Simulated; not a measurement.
# GaAs₂: competing structures

Theory: DFT PBE, scalar-relativistic, plane waves, PAW. Settings: cutoff 420 eV, Γ-centred meshes spaced at most about 0.3 Å⁻¹, and about 0.25 Å⁻¹ or finer for metals (2π included), Gaussian smearing. No spin polarisation.

Formation energies are uncorrected and refer to the elements' standard structures at the same level.

Temperature and zero-point effects are left out. Larger cells and other orderings weren't all tried, so the list isn't exhaustive. The k mesh leaves some 4 meV/atom of noise in the energy of each metallic cell. No dispersion correction is applied, so the spacing and binding between layers, chains or molecules are poorly described (P-3m1 at 25.5 Å³/atom, R-3m), and this can change margins and order among such cells. In P-3m1 at 20.2 Å³/atom, P-6m2, P6/mmm, P-62m, Fm-3m an odd number of electrons in the primitive cell allows no gap without spin; a larger cell or a magnetic state could open one. The reference form of As is held partly by dispersion forces, which this level lacks.

Invented guesses were relaxed alike, and ends that match in structure were merged. ΔE counts from the first row. Coordination counts As atoms around Ga (those within 1.25 times the shortest such distance or 1.15 times the sum of covalent radii, 1.27 where that leaves under three; a plus sign parts nearer from farther groups; the shortest distance is added where it exceeds 1.18 times the sum of covalent radii; a slash parts the counts of unlike sites). The ends were matched against large subsets of the Crystallography Open Database and the Materials Project, so a missing match doesn't prove that a structure is unreported.

```csv
#,reached from,type and space group,atoms,Å³/atom,coordination,ΔE (meV/atom),gap on mesh (eV),in databases
1,a cell proposed by chemical analogy,P-3m1 (No. 164),6,25.5,Ga 3+1,0,0.00,no match
2,a cell proposed by chemical analogy,I4_122 (No. 98),6,24.5,Ga 4,17,0.00,no match
3,a cell proposed by chemical analogy,R-3m (No. 166),6,25.3,Ga 4,34,0.00,no match
4,a cell proposed by chemical analogy,"pyrite, Pa-3 (No. 205)",12,21.1,Ga 6,44,0.00,no match
5,CaGe2 type (P-3m1),"cadmium iodide, P-3m1 (No. 164)",3,20.2,Ga 6,92,0.00,no match
6,2H molybdenite type (P6_3/mmc),P6_3/mmc (No. 194),6,21.8,Ga 6+2 from 3.0 Å,179,0.00,no match
7,random cell,P-6m2 (No. 187),3,22.9,Ga 6,185,0.00,no match
8,"YCd2 type (P-3m1), changed on relaxing",P6/mmm (No. 191),3,19.8,Ga 12 from 3.2 Å,243,0.00,no match
9,Fe2P type (P-62m),P-62m (No. 189),9,21.4,Ga 6+3 from 3.0 Å/9,262,0.00,no match
10,fluorite type (Fm-3m),"fluorite, Fm-3m (No. 225)",3,21.5,Ga 8,315,0.00,no match
```

The lowest: Space group P-3m1 (No. 164), trigonal, a = 3.931 Å, c = 11.425 Å. Ga has 3 As at 2.45 Å, 1 As at 2.82 Å and 3 Ga at 2.96 Å; As on its first site has 3 As at 2.62 Å; As on its second site has 3 Ga at 2.45 Å and 1 Ga at 2.82 Å. Its energy over the elements is −0.04 eV/atom. It lies below the elements, which doesn't yet make it stable against other compounds or structures. An observed structure of this formula, if there is one, may be missing.

```
Ga As
1.0
     3.93076    0.00000    0.00000
    -1.96538    3.40414    0.00000
     0.00000    0.00000   11.42514
Ga As
2 4
Direct
  0.33333 0.66667 0.08306
  0.66667 0.33333 0.91694
  0.66667 0.33333 0.55693
  0.33333 0.66667 0.44306
  0.66667 0.33333 0.16375
  0.33333 0.66667 0.83625
```

The second: Space group I4_122 (No. 98), tetragonal, a = 7.812 Å, c = 4.816 Å. Ga has 4 As at 2.69 Å; around As lie 2 As at 2.50 Å and 2 Ga at 2.69 Å. Counting As atoms around Ga, the first has Ga 3+1 and the second has Ga 4. The first holds As–As nets (shortest 2.62 Å); the second holds As–As chains (shortest 2.50 Å). Cells relaxed within their symmetry can be saddle points. Some types were kept out of the candidates beforehand, so the set may lack a known form.
